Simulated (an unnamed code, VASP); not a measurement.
EuS: VASP beside the unnamed code

The input INCAR:

```
PREC = Accurate ; ENCUT = 600
EDIFF = 1E-6 ; ISMEAR = -1
SIGMA = 0.05 ; LREAL = False
LASPH = True ; NELM = 120
ALGO = Normal ; ISIF = 3
LWAVE = False ; LCHARG = False
ISPIN = 2 ; MAGMOM = 7 0
LORBIT = 11 ; LMAXMIX = 6
GGA = CA ; IBRION = 2
NSW = 60 ; EDIFFG = -0.005
```

File KPOINTS:

```
Automatic mesh
0
Gamma
  5 5 5
```

The input POSCAR:

```
EuS
1.0
    0.0000000000      3.2996728900      3.2996728900
    3.2996728900      0.0000000000      3.2996728900
    3.2996728900      3.2996728900      0.0000000000
Eu S
1 1
Direct
    0.0000000000      0.0000000000      0.0000000000
    0.2500000000      0.2500000000      0.2500000000
```

input.yaml

```yaml
crystal:
  lattice:
    - [0.0, 3.29967289, 3.29967289]
    - [3.29967289, 0.0, 3.29967289]
    - [3.29967289, 3.29967289, 0.0]
  atoms:
    - { symbol: Eu, position: [0.0, 0.0, 0.0], spin: 7.0 }
    - { symbol: S, position: [0.25, 0.25, 0.25] }
hamiltonian:
  xc: lda
  pseudopotentials: { kind: paw }
magnetization:
  spin_polarized: true
kpoints:
  mp_grid: { grid: [5, 5, 5] }
scf:
  occupations: { method: fermi_dirac, width: 0.05 }
output:
  forces: true
  stress: true
  eigenvalues: true
relax:
  f_tol: 0.01
  max_steps: 40
  cell: { stress_tol: 0.05 }
```

Measurements of this composition are mostly on another form, of space group No. 225.

Alike in both runs: task relaxation of cell and atoms; functional LDA; k mesh 5 × 5 × 5; occupations fermi-dirac, width 0.05 eV; collinear spin, ferromagnetic start.

|  | VASP | unnamed code |
| --- | --- | --- |
| version | VASP 6.6.1 | unnamed code |
| potentials or method | VASP PAW PBE potentials, release 64 (Eu, S) | unnamed-code PAW |
| plane-wave cutoff (eV) | 600 | 420 |
| valence electrons in the cell | 23 | 23 |

The unnamed code gave:

```
gap on the k mesh at the Fermi level, each at its own relaxed structure (eV) : 0.30
net moment per atom (μB)                                                     : 3.50
size of the moment on the site where the two differ most (μB)                : 6.68
relaxed volume (Å³/atom)                                                     : 31.38
relaxed cell length with the largest relative difference (Å)                 : 4.460
energy change over the relaxation (meV/atom)                                 : -68
```

**Question.** Which values does VASP return?

**Answer.** gap on the k mesh at the Fermi level, each at its own relaxed structure (eV): 0.27; net moment per atom (μB): 3.50; size of the moment on the site where the two differ most (μB): 6.60; relaxed volume (Å³/atom): 31.29; relaxed cell length with the largest relative difference (Å): 4.456; energy change over the relaxation (meV/atom): -70.

Site moments also hang on the region over which each program counts them.

Caveats: spin-orbit coupling is left out, which moves the levels of the heavy elements; a cell with one magnetic atom can't hold antiferromagnetic order, which such compounds often take; without U or exact exchange the f levels are misplaced, which can close gaps and shift moments and volumes; the PAW data sets were made with another functional, which shifts forces and pressure a little (VASP); an odd mesh through Γ misses points on the zone boundary, where band edges often lie (VASP); the plane-wave basis is chosen anew once the cell has moved, so the energies of steps on either side of that aren't comparable (unnamed code); the PAW data sets come from PBE, with cores solved anew for the run's functional, which leaves a small shift of forces and pressure (unnamed code). The state reached can hang on the start; a lower one may exist.

How long it took:

- unnamed code: 13 s of wall time on 2 threads of an Arm Neoverse V1, started by `dft run input.yaml --threads 2 --pin off --max-ram 5632MiB --backend cpu --events-out ev --progress --plain --runs-dir out`.

Each time is that of a single run on a host shared with other jobs, which can slow it. The unnamed code's time covers its whole relaxation, of 5 steps. The unnamed code was a development build.
